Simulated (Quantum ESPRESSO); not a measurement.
Write the native input for Quantum ESPRESSO 7.5 that does the following.

```yaml
Task: single point
Functional: PBE
Potentials_or_basis: GBRV 1.5 PBE
Cutoff: 612 eV
Density_cutoff: 4898 eV
k_mesh: 6 × 6 × 6
Occupations: gaussian, width 0.05 eV
Spin: collinear spin, ferromagnetic start
Starting_moments: "[3.0, 0.0] μB"
Fixed_moment: 3 μB
Hubbard_terms: Cr d U = 2 eV
Hubbard_projectors: ortho-atomic
Double: 0
Magnetic_state_asked_for: fm
Moments_locked: total
Start_of_the_occupations: random7
Formal_shell_electrons: 1 d3
Mixing_beta: 0.3
Iterations_with_occupations_held: 5
Nosym: yes
SCF_threshold: 8e-08 Ry
Most_SCF_iterations: 120
Mixing_ndim: 12
```

The system is CrN.

```
Cr N
1.0
     2.60648    0.00000    0.00000
     0.00000    2.60648    0.00000
     0.00000    0.00000    2.60648
Cr N
1 1
Direct
  0.00000 0.00000 0.00000
  0.50000 0.50000 0.50000
```

The cell comes from a database or a generator and needn't be the stable form of this composition.

One way to write it, as run:

pw.in

```
&CONTROL
  calculation = 'scf'
  prefix = 'pwscf'
  outdir = './tmp'
  pseudo_dir = './pseudo'
  tprnfor = .true.
  disk_io = 'nowf'
/
&SYSTEM
  ibrav = 0
  nat = 2
  ntyp = 2
  ecutwfc = 45
  ecutrho = 360
  nbnd = 19
  occupations = 'smearing'
  smearing = 'gaussian'
  degauss = 0.00367493
  nspin = 2
  starting_magnetization(1) = 0.2143
  starting_magnetization(2) = 0
  tot_magnetization = 3
  nosym = .true.
/
&ELECTRONS
  conv_thr = 8d-08
  electron_maxstep = 120
  mixing_beta = 0.3
  mixing_ndim = 12
  startingpot = 'file'
  mixing_fixed_ns = 5
/
ATOMIC_SPECIES
Cr    51.9961 cr_pbe_v1.5.uspp.F.UPF
N     14.0070 n_pbe_v1.2.uspp.F.UPF
CELL_PARAMETERS angstrom
   2.6064777300    0.0000000000    0.0000000000
   0.0000000000    2.6064777300    0.0000000000
   0.0000000000    0.0000000000    2.6064777300
ATOMIC_POSITIONS crystal
Cr     0.0000000000    0.0000000000    0.0000000000
N      0.5000000000    0.5000000000    0.5000000000
K_POINTS automatic
6 6 6 0 0 0
HUBBARD {ortho-atomic}
U Cr-3d 2.0
```

start.in

```
&CONTROL
  calculation = 'scf'
  prefix = 'pwscf'
  outdir = './tmp'
  pseudo_dir = './pseudo'
  disk_io = 'nowf'
/
&SYSTEM
  ibrav = 0
  nat = 2
  ntyp = 2
  ecutwfc = 45
  ecutrho = 360
  nbnd = 19
  occupations = 'smearing'
  smearing = 'gaussian'
  degauss = 0.00367493
  nspin = 2
  starting_magnetization(1) = 0.2143
  starting_magnetization(2) = 0
  tot_magnetization = 3
  nosym = .true.
/
&ELECTRONS
  conv_thr = 8d-08
  electron_maxstep = 1
  mixing_beta = 0.3
  mixing_ndim = 12
  scf_must_converge = .false.
/
ATOMIC_SPECIES
Cr    51.9961 cr_pbe_v1.5.uspp.F.UPF
N     14.0070 n_pbe_v1.2.uspp.F.UPF
CELL_PARAMETERS angstrom
   2.6064777300    0.0000000000    0.0000000000
   0.0000000000    2.6064777300    0.0000000000
   0.0000000000    0.0000000000    2.6064777300
ATOMIC_POSITIONS crystal
Cr     0.0000000000    0.0000000000    0.0000000000
N      0.5000000000    0.5000000000    0.5000000000
K_POINTS automatic
6 6 6 0 0 0
HUBBARD {ortho-atomic}
U Cr-3d 2.0
```

occup.txt

```
 0.4483  0.2247 -0.3022 -0.2524 -0.2046
 0.2247  0.6830 -0.2028  0.0807  0.3441
-0.3022 -0.2028  0.3638 -0.1701  0.2647
-0.2524  0.0807 -0.1701  0.8824 -0.0681
-0.2046  0.3441  0.2647 -0.0681  0.6225
 0.0000  0.0000  0.0000  0.0000  0.0000
 0.0000  0.0000  0.0000  0.0000  0.0000
 0.0000  0.0000  0.0000  0.0000  0.0000
 0.0000  0.0000  0.0000  0.0000  0.0000
 0.0000  0.0000  0.0000  0.0000  0.0000
 0.0000  0.0000  0.0000  0.0000  0.0000
 0.0000  0.0000  0.0000  0.0000  0.0000
 0.0000  0.0000  0.0000  0.0000  0.0000
 0.0000  0.0000  0.0000  0.0000  0.0000
 0.0000  0.0000  0.0000  0.0000  0.0000
 0.0000  0.0000  0.0000  0.0000  0.0000
 0.0000  0.0000  0.0000  0.0000  0.0000
 0.0000  0.0000  0.0000  0.0000  0.0000
 0.0000  0.0000  0.0000  0.0000  0.0000
 0.0000  0.0000  0.0000  0.0000  0.0000
```

Potentials or basis: GBRV 1.5 PBE.

Run with:

```sh
$ OMP_NUM_THREADS=1 pw.x -in start.in > start.out
$ cp occup.txt tmp/pwscf.save/occup.txt
$ OMP_NUM_THREADS=1 pw.x -in pw.in > pw.out
```

It gave:

```yaml
Net_moment: 3.00 μB per cell
Absolute_moment: 3.95 μB per cell
Site_moments: Cr +3.01; N -0.46 μB
Valence_electrons_inside_the_program's_atomic_spheres: Cr 11.66; N 4.86
```

Caveat: the k mesh is coarse (spacing up to 0.40 Å⁻¹), so the values aren't converged; the total moment is fixed, so each spin has its own Fermi level; a cell with one magnetic atom can't hold antiferromagnetic order, which such compounds often take.

Wall time 90 s on 1 thread of Arm Neoverse V2 (shared host), peak memory 0.13 GiB.
